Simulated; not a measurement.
# Lattice vibrations of NaB4 at Γ

All numbers below come from DFT PBE, scalar-relativistic, plane waves, PAW. Plane waves to 420 eV; Γ-centred k mesh 8×8×6; Gaussian smearing of 0.10 eV. No spin polarisation. Phonons by linear response, acoustic sum rule imposed.

Equilibrium structure at this level:
```yaml
crystal:
  lattice:
    - [3.06996, -3.41080, -0.00350]
    - [3.06996, 3.41080, -0.00350]
    - [-3.06928, 0.00000, 4.98941]
  atoms:
    - { symbol: Na, position: [0.32192, 0.98436, 0.43058] }
    - { symbol: Na, position: [0.98436, 0.32192, 0.93058] }
    - { symbol: B, position: [0.65337, 0.43887, 0.22535] }
    - { symbol: B, position: [0.10303, 0.78211, 0.76458] }
    - { symbol: B, position: [0.99936, 0.44411, 0.50360] }
    - { symbol: B, position: [0.70452, 0.61932, 0.57534] }
    - { symbol: B, position: [0.44411, 0.99936, 0.00360] }
    - { symbol: B, position: [0.61932, 0.70452, 0.07534] }
    - { symbol: B, position: [0.78211, 0.10303, 0.26458] }
    - { symbol: B, position: [0.43887, 0.65337, 0.72535] }
```

It was reached by relaxing an invented guess, and it needn't be the stable form of this composition. In a metal, frequencies depend on the k mesh and the smearing, soft modes most.

Question: Is this structure stable against zone-centre distortions?

Answer: Yes, at Γ: no optical mode is imaginary. Strains and other wave vectors aren't tested by this run.

Question: List the optical modes at Γ (i marks imaginary ones).

Answer:
```tsv
frequency (THz)	degeneracy
2.94	1
5.09	1
5.58	1
5.92	1
6.64	1
8.02	1
8.84	1
9.82	1
10.68	1
11.00	1
12.78	1
13.39	1
13.45	1
14.97	1
15.35	1
16.17	1
17.14	1
18.72	1
19.48	1
19.52	1
22.78	1
25.54	1
26.67	1
29.04	1
31.58	1
33.62	1
39.44	1
```

Time and hardware: the PBE phonon run behind this took 5.2 min of wall time on 3 threads of Arm Neoverse V1, with a peak memory of 2.1 GiB. Launch command: `dft run input.yaml --threads 3 --pin off --max-ram 7680MiB --backend cpu --events-out ev --progress --plain --runs-dir out`. The host was shared, so the time is rough. The program was a development build.
